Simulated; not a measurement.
**MoP: equation of state with PBE**

Crystal: MoP.

```xyz
2
Lattice="0.0000 2.4757 2.4757 2.4757 0.0000 2.4757 2.4757 2.4757 0.0000" Properties=species:S:1:pos:R:3 pbc="T T T"
Mo    2.4757    2.4757    2.4757
P     0.0000    0.0000    0.0000
```

The cell was built by a generator and needn't be a form met in nature.

```
Program             : unnamed code
Task                : equation of state
Functional          : PBE
Potentials or basis : PseudoDojo standard
Cutoff              : 1088 eV
Density cutoff      : 4354 eV
k mesh              : 9 × 9 × 9
Occupations         : fermi-dirac, width 0.05 eV
Spin                : no spin polarisation
```

| Quantity | Value |
| --- | --- |
| Equilibrium volume | 15.20 Å³/atom |
| Bulk modulus | 188 GPa |
| Pressure derivative of the bulk modulus | 4.4 |

Energy against volume, from the lowest point:
```tsv
volume (Å³/atom)	energy (meV/atom)
14.264	37.63
14.567	16.47
14.871	4.23
15.174	0.00
15.478	2.96
15.781	12.38
16.085	27.57
```

All runs of the series together: 12 s on 2 threads of Arm Neoverse V1, on a shared host.
